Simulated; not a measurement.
A 15-atom cell of Y2Sc4O9 built on the B-type structure (relaxed group C2/m) at its r2SCAN geometry, run at 2 levels of theory. All values are calculated for a non-magnetic cell, which may be hypothetical.

The HSE06 input:
```yaml
crystal:
  lattice:
    - [6.8327836194, -1.6391227178, -0.0658594443]
    - [6.8327836194, 1.6391227178, -0.0658594443]
    - [-1.5682254237, 0.0, 8.0237691477]
  atoms:
    - { symbol: "Y", position: [0.6341412345, 0.6341412345, 0.4835123817] }
    - { symbol: "Y", position: [0.3658587655, 0.3658587655, 0.5164876183] }
    - { symbol: Sc, position: [0.029984416, 0.029984416, 0.8236475216] }
    - { symbol: Sc, position: [0.6921768577, 0.6921768577, 0.1308435151] }
    - { symbol: Sc, position: [0.3078231423, 0.3078231423, 0.8691564849] }
    - { symbol: Sc, position: [0.970015584, 0.970015584, 0.1763524784] }
    - { symbol: O, position: [0.1228733031, 0.1228733031, 0.2686354494] }
    - { symbol: O, position: [0.8258449981, 0.8258449981, 0.0336941519] }
    - { symbol: O, position: [0.7843596575, 0.7843596575, 0.3674742255] }
    - { symbol: O, position: [0.4674342983, 0.4674342983, 0.3299217269] }
    - { symbol: O, position: [0.5325657017, 0.5325657017, 0.6700782731] }
    - { symbol: O, position: [0.5, 0.5, 0.0] }
    - { symbol: O, position: [0.1741550019, 0.1741550019, 0.9663058481] }
    - { symbol: O, position: [0.2156403425, 0.2156403425, 0.6325257745] }
    - { symbol: O, position: [0.8771266969, 0.8771266969, 0.7313645506] }
kpoints:
  mp_grid: { grid: [4, 4, 2] }
  band_path:
    path:
      - [0.0, 0.0, 0.0]
      - [-0.264992925, 0.264992925, 0.0]
      - [-0.735007075, -0.264992925, 0.0]
      - [-0.5, -0.5, 0.0]
      - [-0.5, -0.5, 0.5]
      - [-0.740051262, -0.259948738, 0.5]
      - [-0.259948738, 0.259948738, 0.5]
      - [0.0, 0.0, 0.5]
      - [-0.5, 0.0, 0.5]
    npoints: 1
hamiltonian:
  xc: hse06
scf:
  occupations: { method: fixed }
  n_extra_bands: 7
output:
  forces: true
  stress: true
  eigenvalues: true
```

Main results, then, where recorded, the levels near the gap in eV from the Fermi energy (columns number the bands from 0), one row a point of the path (Γ, C, C₂, Y₂, M₂, D, D₂, A, L₂):
```
Crystal: 15 atoms, lattice volume = 179.390 Å³
Symmetry: 4 space group operations
Space group: C2/m (ITA 12)
```
```
Basis set: ecut = 420 eV, 3525 PW (Γ), FFT grids on a1−a2, a2, a3
k-points: 14 of 32
Exchange kernel: α = 0.2500, screened, ω = 0.2079 Å⁻¹, Wigner–Seitz truncation, v(0) = 1028.6737 eV·Å³, q-mesh 4×4×2
hybrid outer 1: dexx = +1.205e-1 eV, tail = 2.00e-4 eV
hybrid outer 2: dexx = +7.068e-6 eV, tail = 6.56e-8 eV, Δε = 5.27e-3 eV, ΔF = 5.98e-3 eV/Å
hybrid SCF converged: 2 outer / 14 inner (+3 warm-up)
Free energy (F): -21383.092521 eV
Fermi energy:    8.489952 eV
--- Forces (eV/Å), atoms counted from 1 ---
  atom   1  Y       0.08291      0.00000      0.05185
  atom   2  Y     -0.08291      0.00000    -0.05185
  atom   3  Sc    -0.01349      0.00000    -0.03818
  atom   4  Sc      0.04512      0.00000      0.01867
  atom   5  Sc    -0.04512      0.00000    -0.01867
  atom   6  Sc      0.01349      0.00000      0.03818
  atom   7  O     -0.05324      0.00000      0.00233
  atom   8  O       0.02179      0.00000    -0.03467
  atom   9  O       0.00496      0.00000      0.05906
  atom  10  O       0.02503      0.00000    -0.01760
  atom  11  O     -0.02503      0.00000      0.01760
  atom  12  O       0.00000      0.00000      0.00000
  atom  13  O     -0.02179      0.00000      0.03467
  atom  14  O     -0.00496      0.00000    -0.05906
  atom  15  O       0.05324      0.00000    -0.00233
--- Stress (GPa, compression-positive) ---
       -0.985817       0.000000      -0.166680
        0.000000      -0.955440       0.000000
       -0.166680       0.000000      -1.011467
  P = ⅓ Tr σ = -0.9842 GPa (-9.842 kbar)
```
```tsv
band_55	band_56	band_57	band_58	band_59	band_60	band_61	band_62
-0.523	-0.514	-0.454	-0.143	0.000	5.385	5.870	6.052
-0.858	-0.734	-0.617	-0.530	-0.431	6.080	6.191	6.653
-0.858	-0.734	-0.617	-0.530	-0.431	6.080	6.191	6.653
-0.778	-0.593	-0.560	-0.513	-0.341	5.134	5.879	6.050
-0.917	-0.552	-0.473	-0.422	-0.169	5.406	5.665	6.202
-1.026	-0.844	-0.719	-0.616	-0.489	6.198	6.349	6.519
-1.026	-0.844	-0.719	-0.616	-0.489	6.198	6.349	6.519
-0.825	-0.634	-0.626	-0.221	-0.147	5.577	5.856	5.994
-1.022	-1.002	-0.753	-0.535	-0.471	6.179	6.432	6.591
```

The HSE06 gap is indirect, 5.13 eV (Γ to Y₂), below the direct gap of 5.39 eV at Γ.

Question: In the first input these blocks are replaced (the band path and keys that only write files left aside):
```yaml
hamiltonian:
  xc: pbe0
```
What comes out?

Answer:
```
Basis set: ecut = 420 eV, 3525 PW (Γ), FFT grids on a1−a2, a2, a3
k-points: 14 of 32
Exchange kernel: α = 0.2500, full range, Wigner–Seitz truncation, v(0) = 10530.4925 eV·Å³, q-mesh 4×4×2
hybrid outer 1: dexx = +1.510e-1 eV, tail = 3.39e-4 eV
hybrid outer 2: dexx = +4.463e-5 eV, tail = 1.49e-7 eV, Δε = 1.02e-2 eV, ΔF = 1.51e-2 eV/Å
hybrid outer 3: dexx = +7.296e-9 eV, tail = 7.68e-9 eV, Δε = 1.06e-4 eV, ΔF = 2.38e-4 eV/Å
hybrid SCF converged: 3 outer / 18 inner (+3 warm-up)
Free energy (F): -21384.452142 eV
Fermi energy:    8.100610 eV
--- Forces (eV/Å), atoms counted from 1 ---
  atom   1  Y       0.08011      0.00000      0.05327
  atom   2  Y     -0.08011      0.00000    -0.05327
  atom   3  Sc    -0.00680      0.00000    -0.03652
  atom   4  Sc      0.04581      0.00000      0.02054
  atom   5  Sc    -0.04581      0.00000    -0.02054
  atom   6  Sc      0.00680      0.00000      0.03652
  atom   7  O     -0.05177      0.00000    -0.00116
  atom   8  O       0.02446      0.00000    -0.03243
  atom   9  O       0.00241      0.00000      0.05247
  atom  10  O       0.02520      0.00000    -0.01982
  atom  11  O     -0.02520      0.00000      0.01982
  atom  12  O       0.00000      0.00000      0.00000
  atom  13  O     -0.02446      0.00000      0.03243
  atom  14  O     -0.00241      0.00000    -0.05247
  atom  15  O       0.05177      0.00000      0.00116
--- Stress (GPa, compression-positive) ---
       -0.994753       0.000000      -0.161667
        0.000000      -0.948075       0.000000
       -0.161667       0.000000      -1.002013
  P = ⅓ Tr σ = -0.9816 GPa (-9.816 kbar)
```
```tsv
band_55	band_56	band_57	band_58	band_59	band_60	band_61	band_62
-0.526	-0.518	-0.456	-0.143	0.000	6.143	6.634	6.809
-0.867	-0.741	-0.625	-0.536	-0.438	6.840	6.955	7.417
-0.867	-0.741	-0.625	-0.536	-0.438	6.840	6.955	7.417
-0.785	-0.597	-0.566	-0.519	-0.342	5.889	6.643	6.813
-0.921	-0.556	-0.475	-0.423	-0.170	6.161	6.428	6.968
-1.037	-0.852	-0.725	-0.623	-0.498	6.959	7.111	7.285
-1.037	-0.852	-0.725	-0.623	-0.498	6.959	7.111	7.285
-0.831	-0.634	-0.631	-0.224	-0.149	6.338	6.619	6.754
-1.033	-1.012	-0.760	-0.542	-0.478	6.939	7.196	7.359
```
With PBE0 the valence top lies at Γ and the conduction bottom at Y₂, 5.89 eV higher; the smallest vertical gap, at Γ, is 6.14 eV. With the atoms held, the mean pressure is -1.0 GPa (compression positive). (The program warns that its thresholds are loose for a hybrid's stress.)

Totals of different functionals can't be compared.

Spin-orbit coupling is left out.

The meshes of the hybrids are coarse, so their gaps aren't converged to the digits shown.

Wall times with 15 atoms in the input: PBE band structure, 6.2 s; r2SCAN relaxation, 30 s; PBE relaxation, 48 s; PBE0 single point, 75 s; HSE06 single point, 79 s. They ran on one NVIDIA H100 GPU, with 2 threads of AMD EPYC 7R13 (Zen 3). The times give a sense of scale, and aren't a controlled comparison. The hosts were shared, and the program was a development build.
